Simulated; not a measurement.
**What a trial cell of BeAs2 relaxes into**

These are results of DFT PBE, scalar-relativistic, plane waves, PAW, not measurements. Cutoff 420 eV, Γ-centred k mesh, Gaussian smearing, no spin polarisation in the final step.

BeAs2 was placed on the sites of a reported YCd2 cell (P-3m1, No. 164), with Be in place of Y, As in place of Cd, at a guessed volume.

```yaml
crystal:
  lattice:
    - [4.25305, 0.00000, 0.00000]
    - [-2.12653, 3.68325, 0.00000]
    - [0.00000, 0.00000, 3.04997]
  atoms:
    - { symbol: Be, position: [0.00000, 0.00000, 0.00000] }
    - { symbol: As, position: [0.33333, 0.66667, 0.47830] }
    - { symbol: As, position: [0.66667, 0.33333, 0.52170] }
```

Cell and atoms relax at zero pressure; the relaxation can't lower the symmetry of the start. After a coarse first stage the cell is made exact in the group found at 0.06 Å.

Energies over the elements count from the elements' standard structures at the same level, with no empirical corrections.

(1) Describe the relaxed structure.

(2) What are its volume, energy, density and gap?

Answers

(1) It ends in P6/mmm (No. 191). Conventional cell: a = 4.718 Å, c = 2.655 Å. Be is coordinated by 2 Be at 2.66 Å and 12 As at 3.03 Å; around As lie 5 As at 2.66–2.72 Å and 6 Be at 3.03 Å.

Space group P6/mmm (No. 191). a = 4.718 Å, b = 4.718 Å, c = 2.655 Å, α = 90.00°, β = 90.00°, γ = 120.00°
| atom | site | symmetry | x | y | z |
| --- | --- | --- | --- | --- | --- |
| Be | 1a | 6/mmm | 0.0000 | 0.0000 | 0.0000 |
| As | 2d | -6m2 | 0.3333 | 0.6667 | 0.5000 |

(2) The volume per atom is 17.1 Å³. The density is 5.2 g/cm³, the energy over the elements is 0.67 eV/atom and the gap on the 12×12×18 mesh is 0 eV (a metal).

The final run used a 12×12×18 mesh on its 3-atom cell and 0.10 eV smearing. The k mesh leaves about 4 meV/atom of noise in metals. No dispersion correction is applied, so the spacing between layers, chains or molecules is poorly fixed, and with it the volume and density. Symmetry constrained the relaxation, so the result can be a saddle point. The steps took roughly 100 core-seconds in all.

Cost: 3 runs of about 1.7 core-minutes in all, on Arm Neoverse V1 (shared hosts).